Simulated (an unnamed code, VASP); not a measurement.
Two plane-wave programs on BeSe

The input POSCAR:

```
BeSe
1.0
    3.5159180924      0.0000000000      0.0000000000
   -1.7579590462      3.0448743856      0.0000000000
    0.0000000000      0.0000000000      7.1015861511
Be Se
2 2
Direct
    0.3333333333      0.6666666667      0.2500000000
    0.6666666667      0.3333333333      0.7500000000
    0.6666666667      0.3333333333      0.2500000000
    0.3333333333      0.6666666667      0.7500000000
```

File INCAR.step1:

```
SYSTEM = BeSe
PREC     = Accurate       ! precision mode
ENCUT    = 520            ! plane-wave cutoff, eV
EDIFF    = 1E-5           ! SCF threshold, eV
ISMEAR   = 0              ! smearing method
SIGMA    = 0.01           ! smearing width, eV
LREAL    = .FALSE.        ! projectors in reciprocal space
LASPH    = .TRUE.         ! aspherical terms in the spheres
NELM     = 100            ! most SCF steps
ALGO     = Normal         ! electronic algorithm
ISIF     = 2              ! what is computed and relaxed
LWAVE    = .TRUE.         ! write WAVECAR
LCHARG   = .FALSE.        ! write CHGCAR
GGA      = PE             ! functional
NBANDS   = 16             ! bands
```

File INCAR.step2:

```
SYSTEM = BeSe
PREC     = Accurate       ! precision mode
ENCUT    = 520            ! plane-wave cutoff, eV
EDIFF    = 1E-6           ! SCF threshold, eV
ISMEAR   = 0              ! smearing method
SIGMA    = 0.01           ! smearing width, eV
LREAL    = .FALSE.        ! projectors in reciprocal space
LASPH    = .TRUE.         ! aspherical terms in the spheres
NELM     = 100            ! most SCF steps
ALGO     = Normal         ! electronic algorithm
ISIF     = 2              ! what is computed and relaxed
LWAVE    = .FALSE.        ! write WAVECAR
LCHARG   = .FALSE.        ! write CHGCAR
GGA      = PE             ! functional
LHFCALC  = .TRUE.         ! exact exchange
HFSCREEN = 0.2079         ! screening, 1/A
PRECFOCK = Normal       
ISTART   = 1            
NBANDS   = 16             ! bands
```

Contents of KPOINTS:

```
Automatic mesh
0
G
  6 6 2
  0 0 0
```

Input for the unnamed code:

```yaml
crystal:
  lattice:
    - [3.5159180924, 0.0, 0.0]
    - [-1.7579590462, 3.0448743856, 0.0]
    - [0.0, 0.0, 7.1015861511]
  atoms:
    - { symbol: Be, position: [0.3333333333, 0.6666666667, 0.25] }
    - { symbol: Be, position: [0.6666666667, 0.3333333333, 0.75] }
    - { symbol: Se, position: [0.6666666667, 0.3333333333, 0.25] }
    - { symbol: Se, position: [0.3333333333, 0.6666666667, 0.75] }
kpoints:
  mp_grid: { grid: [6, 6, 2] }
  band_path:
    path:
      - [0.0, 0.0, 0.0]
      - [0.5, 0.0, 0.0]
      - [0.3333333333, 0.3333333333, 0.0]
      - [0.0, 0.0, 0.5]
      - [0.5, 0.0, 0.5]
      - [0.3333333333, 0.3333333333, 0.5]
      - [0.2333333333, 0.2333333333, 0.0]
      - [0.5, 0.0, 0.3]
      - [0.0, -0.5, 0.25]
    npoints: 1
hamiltonian:
  xc: hse06
scf:
  occupations: { method: fixed }
  n_extra_bands: 5
output:
  forces: true
  stress: true
  eigenvalues: true
```

Change from the starting cell: hydrostatic strain -4.1%.

Alike in both runs: task single point; functional HSE06; k mesh 6 × 6 × 2; no spin polarisation.

|  | VASP | unnamed code |
| --- | --- | --- |
| version | VASP 6.6.1 | unnamed code |
| potentials or method | VASP PAW PBE potentials, release 64 (Be, Se) | plane waves, PAW |
| plane-wave cutoff (eV) | 520 | 420 |
| occupations | gaussian, width 0.01 eV | fixed |
| valence electrons in the cell | 16 | 36 |

```csv
,VASP,unnamed code,unnamed code less VASP
gap on the k mesh at the Fermi level (eV),4.54,4.53,-0.010
pressure (GPa),9.3,9.4,+0.11
largest component of the traceless stress (GPa),7.89,7.98,+0.091
```

The two sets of potentials don't hold the same shells in valence. The unnamed code warned: «stress_exchange_threshold_loose».

Caveats: the k mesh is coarse (spacing up to 0.44 Å⁻¹), so the values aren't converged, least of all with exact exchange; the PAW data sets were made with another functional, which shifts forces and pressure a little (VASP); this functional lacks dispersion, which binds the layers, so the pressure and a relaxed spacing across them are unreliable. A k mesh can miss the band edges.
